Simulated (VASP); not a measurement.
A VASP 6.6.1 single-point calculation on MgSe

INCAR

```
NELM = 120
LWAVE = .FALSE.
LCHARG = .FALSE.
ALGO = Fast
LASPH = .FALSE.
IBRION = -1
GGA = PE
ENCUT = 520
LREAL = .FALSE.
NBANDS = 11
NSW = 0
PREC = Accurate
ISIF = 2
EDIFF = 1E-7
SIGMA = 0.02
ISMEAR = -1
```

KPOINTS

```
KPOINTS created by Atomic Simulation Environment
0
Gamma
8 8 8
0 0 0
```

POSCAR

```
Mg Se
 1.0000000000000000
     0.0000000000000000    2.9438060713000000    2.9438060713000000
     2.9438060713000000    0.0000000000000000    2.9438060713000000
     2.9438060713000000    2.9438060713000000    0.0000000000000000
 Mg  Se
   1   1
Cartesian
  0.0000000000000000  0.0000000000000000  0.0000000000000000
  1.4719030356500000  1.4719030356500000  1.4719030356500000
```

The recommended PBE PAW datasets give the neutral cell 8 valence electrons.

Command

```
mpirun -np 1 vasp_std
```

OSZICAR

```
N       E                     dE             d eps       ncg     rms          rms(c)
DAV:   1     0.247660022332E+02    0.24766E+02   -0.33009E+03   638   0.572E+02
DAV:   2    -0.604901841594E+01   -0.30815E+02   -0.29644E+02   771   0.921E+01
DAV:   3    -0.783228916099E+01   -0.17833E+01   -0.17813E+01   763   0.250E+01
DAV:   4    -0.784384030930E+01   -0.11551E-01   -0.11551E-01   733   0.242E+00
DAV:   5    -0.784393862676E+01   -0.98317E-04   -0.98317E-04   780   0.220E-01    0.303E+00
RMM:   6    -0.752640877701E+01    0.31753E+00   -0.28943E-01   639   0.225E+00    0.189E+00
RMM:   7    -0.749282649244E+01    0.33582E-01   -0.19104E-01   657   0.195E+00    0.978E-01
RMM:   8    -0.749763402183E+01   -0.48075E-02   -0.10153E-02   662   0.661E-01    0.290E-01
RMM:   9    -0.749690821754E+01    0.72580E-03   -0.16053E-03   740   0.233E-01    0.121E-01
RMM:  10    -0.749705385530E+01   -0.14564E-03   -0.50787E-04   720   0.130E-01    0.107E-01
RMM:  11    -0.749704320153E+01    0.10654E-04   -0.45049E-05   760   0.491E-02    0.196E-02
RMM:  12    -0.749704318894E+01    0.12585E-07   -0.88940E-06   758   0.214E-02    0.409E-03
RMM:  13    -0.749704356521E+01   -0.37627E-06   -0.13695E-06   746   0.863E-03    0.123E-03
RMM:  14    -0.749704358581E+01   -0.20595E-07   -0.19031E-07   682   0.318E-03
   1 F= -.74970436E+01 E0= -.74970436E+01  d E =-.177297E-10
```

From OUTCAR

```
k-points           NKPTS =     29   k-points in BZ     NKDIM =     29   number of bands    NBANDS=     11

   NELECT =       8.0000    total number of electrons

   dimension x,y,z NGX =    32 NGY =   32 NGZ =   32
   dimension x,y,z NGXF=    64 NGYF=   64 NGZF=   64

  energy-cutoff  :      520.00
  volume of cell :       51.02
      direct lattice vectors                 reciprocal lattice vectors
     0.000000000  2.943806071  2.943806071    -0.169848145  0.169848145  0.169848145
     2.943806071  0.000000000  2.943806071     0.169848145 -0.169848145  0.169848145
     2.943806071  2.943806071  0.000000000     0.169848145  0.169848145 -0.169848145

 k-points in reciprocal lattice and weights: KPOINTS created by Atomic Simulation Env
   0.00000000  0.00000000  0.00000000       0.002
   0.12500000  0.00000000  0.00000000       0.016
   0.25000000  0.00000000  0.00000000       0.016
   0.37500000  0.00000000  0.00000000       0.016
   0.50000000  0.00000000  0.00000000       0.008
   0.12500000  0.12500000  0.00000000       0.012
   0.25000000  0.12500000  0.00000000       0.047
   0.37500000  0.12500000  0.00000000       0.047
   ...

 E-fermi :   1.2444

 k-point     1 :       0.0000    0.0000    0.0000
  band No.  band energies     occupation
      1     -10.8510      2.00000
      2       0.8479      2.00000
      3       0.8479      2.00000
      4       0.8479      2.00000
      5       3.6197      0.00000
      6       8.0381      0.00000
      7       8.0381      0.00000
      8       8.0381      0.00000
      9      11.2091      0.00000
     10      11.2091      0.00000
     11      12.7202      0.00000

 k-point     2 :       0.1250    0.0000    0.0000
  band No.  band energies     occupation
      1     -10.7735      2.00000
      2       0.0591      2.00000
      3       0.7856      2.00000
      4       0.7856      2.00000
      5       4.3650      0.00000
      6       7.8816      0.00000
      7       8.2180      0.00000
      8       8.2180      0.00000
      9      10.6601      0.00000
     10      10.6601      0.00000
     11      12.6561      0.00000

 k-point     3 :       0.2500    0.0000    0.0000
  band No.  band energies     occupation
      1     -10.5737      2.00000
      2      -1.1790      2.00000
      3       0.6462      2.00000
      4       0.6462      2.00000
      5       5.1523      0.00000
      6       8.1374      0.00000
      7       8.2931      0.00000
      8       8.2931      0.00000
      9      10.6526      0.00000
     10      10.6526      0.00000
     11      11.8407      0.00000

 k-point     4 :       0.3750    0.0000    0.0000
  band No.  band energies     occupation
      1     -10.3527      2.00000
      2      -2.1140      2.00000
      3       0.5198      2.00000
      4       0.5198      2.00000
      5       5.2234      0.00000
      6       7.9805      0.00000
      7       7.9805      0.00000
      8       8.9095      0.00000
      9      11.8862      0.00000
     10      11.9360      0.00000
     11      11.9360      0.00000

 k-point     5 :       0.5000    0.0000    0.0000
  band No.  band energies     occupation
      1     -10.2534      2.00000
      2      -2.4617      2.00000
      3       0.4707      2.00000
      4       0.4707      2.00000
      5       5.1703      0.00000
      6       7.8227      0.00000
      7       7.8227      0.00000
      8       9.1468      0.00000
      9      12.6344      0.00000
     10      13.7662      0.00000
     11      13.7664      0.00000

 ...

  Total        0.8564680      0.8564680      0.8564680      0.0000000      0.0000000      0.0000000
  in kB       26.8945401     26.8945401     26.8945401      0.0000000      0.0000000      0.0000000
  external PRESSURE =      26.8945401 kB  Pullay stress =       0.0000000 kB

 POSITION                                       TOTAL-FORCE (eV/Angst)
 -----------------------------------------------------------------------------------
      0.00000      0.00000      0.00000         0.000000      0.000000     -0.000000
      1.47190      1.47190      1.47190        -0.000000     -0.000000      0.000000
 -----------------------------------------------------------------------------------
    total drift:                               -0.000000     -0.000000     -0.000000

  FREE ENERGIE OF THE ION-ELECTRON SYSTEM (eV)
  ---------------------------------------------------
  free  energy   TOTEN  =        -7.4970435858 eV

  energy  without entropy=       -7.4970435858  energy(sigma->0) =       -7.49704359
```

It converged. Results: gap between bands v and c on the k mesh 2.77 eV; least direct gap on the k mesh 2.77 eV; pressure 2.7 GPa. Band v is the last that the valence electrons fill when counted band by band, and c is the next.

On sound settings PBE gives a gap of 2.77 eV on its mesh and a pressure of 2.7 GPa for the intended cell.

The run took about 9.2 s on one core of a shared host (Intel Xeon Platinum 8488C) and held 0.18 GiB at most.
